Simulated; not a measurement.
Input and command of a calculation (plane waves; scalar-relativistic PAW potentials unless the input names others):

```yaml
crystal:
  lattice:
    - [1.974907298, 1.1402132601, 7.5585477081]
    - [-1.974907298, 1.1402132601, 7.5585477081]
    - [0.0, -2.2804265203, 7.5585477081]
  atoms:
    - { symbol: Ca, position: [0.7671300897, 0.7671300897, 0.7671300897] }
    - { symbol: Ca, position: [0.2328699103, 0.2328699103, 0.2328699103] }
    - { symbol: Br, position: [0.0, 0.0, 0.0] }
basis:
  ecutwfc: 420
kpoints:
  mp_grid: { grid: [12, 12, 12] }
hamiltonian:
  xc: pbe
  hubbard: { sites: [{ species: Br, l: p, u_eff: -5.0 }] }
scf:
  occupations: { method: gaussian, width: 0.1 }
  max_iter: 80
output:
  forces: true
  eigenvalues: true
  stress: true
```

```bash
dft run input.yaml --threads 1 --pin off --max-ram 2560MiB --backend cpu --events-out ev --progress --plain --runs-dir out
```

Abridged log:
```
Basis set: ecut = 420 eV, 2035 PW (Γ), FFT grids on a1−a3, a2−a3, a3, exchange–correlation on 54×54×108 points (8 copies of the dense FFT grid, shifted against one another)
Bands: 18, of which v1, the nominal top of the filled ones, is band 14 counted from 1 (13 counted from 0)
Symmetry: 12 space group operations
k-points: 189 of 1728
SCF iter   1: F=—  HF=-6430.569803 eV  |F-HF|=—  |Δ(HF+E_count)|=         —  Δρ=1.35e-1  dr2=1.08e2  ethr=3.10e-3  ⟨swp⟩=8.3  Hψ=21991  notcnv=0
SCF iter   2: F=—  HF=-6423.085940 eV  |F-HF|=—  |Δ(HF+E_count)|=    7.48e0  Δρ=2.82e-2  dr2=2.92e0  ethr=3.10e-3  ⟨swp⟩=4.0  Hψ=10564  notcnv=0  defer=19
SCF iter   3: F=—  HF=-6421.379209 eV  |F-HF|=—  |Δ(HF+E_count)|=    1.71e0  Δρ=1.62e-2  dr2=2.09e0  ethr=3.10e-3  ⟨swp⟩=2.1  Hψ=6429  notcnv=0  defer=15
SCF iter   4: F=—  HF=-6420.632095 eV  |F-HF|=—  |Δ(HF+E_count)|=   7.47e-1  Δρ=1.25e-2  dr2=1.16e0  ethr=3.10e-3  ⟨swp⟩=3.1  Hψ=6116  notcnv=0  defer=9
SCF iter   5: F=—  HF=-6420.350555 eV  |F-HF|=—  |Δ(HF+E_count)|=   2.82e-1  Δρ=5.82e-3  dr2=3.02e-1  ethr=3.10e-3  ⟨swp⟩=2.9  Hψ=6041  notcnv=0  defer=4
SCF iter   6: F=—  HF=-6420.264422 eV  |F-HF|=—  |Δ(HF+E_count)|=   8.61e-2  Δρ=2.10e-3  dr2=1.47e-2  ethr=1.12e-3  ⟨swp⟩=5.2  Hψ=7480  notcnv=0  defer=17
SCF iter   7: F=—  HF=-6420.264710 eV  |F-HF|=—  |Δ(HF+E_count)|=   2.88e-4  Δρ=9.01e-4  dr2=5.41e-3  ethr=5.44e-5  ⟨swp⟩=2.3  Hψ=5854  notcnv=0  defer=2
SCF iter   8: F=—  HF=-6420.263490 eV  |F-HF|=—  |Δ(HF+E_count)|=   1.22e-3  Δρ=4.65e-4  dr2=1.39e-3  ethr=2.00e-5  ⟨swp⟩=1.4  Hψ=3654  notcnv=0  defer=1
SCF iter   9: F=—  HF=-6420.263211 eV  |F-HF|=—  |Δ(HF+E_count)|=   2.79e-4  Δρ=2.17e-4  dr2=2.41e-4  ethr=5.16e-6  ⟨swp⟩=2.0  Hψ=4038  notcnv=0  defer=1
SCF iter  10: F=—  HF=-6420.263136 eV  |F-HF|=—  |Δ(HF+E_count)|=   7.49e-5  Δρ=3.35e-5  dr2=2.37e-6  ethr=8.92e-7  ⟨swp⟩=2.0  Hψ=4340  notcnv=0
SCF iter  11: F=—  HF=-6420.263137 eV  |F-HF|=—  |Δ(HF+E_count)|=   9.31e-7  Δρ=1.09e-5  dr2=1.88e-7  ethr=8.78e-9  ⟨swp⟩=2.1  Hψ=5740  notcnv=0
SCF iter  12: F=-6420.263137 eV  HF=-6420.263137 eV  |F-HF|=4.76e-10  |Δ(HF+E_count)|=   8.50e-9  Δρ=2.67e-6  dr2=1.14e-8  ethr=3.70e-10  ⟨swp⟩=10.5  Hψ=21782  notcnv=0
SCF 1 converged in 12 iterations: F = -6420.263137 eV  dr2 = 1.14e-8
SCF converged after 12 iterations
Free energy (F): -6420.263137 eV
Harris-Foulkes:  -6420.263137 eV  (|F-HF|=4.76e-10)
Internal energy: -6420.248029 eV  (E = F + TS)
E sigma→0 (E₀):  -6420.255583 eV
Entropy (-TS):   -0.015108 eV (-5.036 meV/atom)
Fermi energy:    6.694418 eV
--- Forces (eV/Å), atoms counted from 1 ---
  atom   1  Ca     0.00000000     0.00000000    -0.01861162
  atom   2  Ca     0.00000000     0.00000000     0.01861162
  atom   3  Br     0.00000000     0.00000000     0.00000000
--- Stress (GPa, compression-positive) ---
        0.021380       0.000000       0.000000
        0.000000       0.021380       0.000000
        0.000000       0.000000      -0.430880
  P = ⅓ Tr σ = -0.1294 GPa (-1.294 kbar)
Occupation matrices written to <dir>
```

Problem. Find the fault.

Solution. The fault is an enormous or negative U (hamiltonian.hubbard: not typed → {"sites": [{"species": "Br", "l": "p", "u_eff": -5.0}]}, the first being the value of the sound run). Setting it back cures it. The run converged all the same, with an energy at zero smearing 225 meV/atom below the reference's (the Hamiltonian itself differs), pressure -0.13 GPa, largest force 0.019 eV/Å, no gap on the mesh, so convergence alone doesn't show that an input is right. A reference run on usual settings, whose relaxation ended at this geometry, converged, and the end of its own relaxation has pressure 0.01 GPa, largest force 0.002 eV/Å, no gap on the mesh.

Time: 24 s on 1 thread of Arm Neoverse V2, on a shared host, peak memory 0.67 GiB.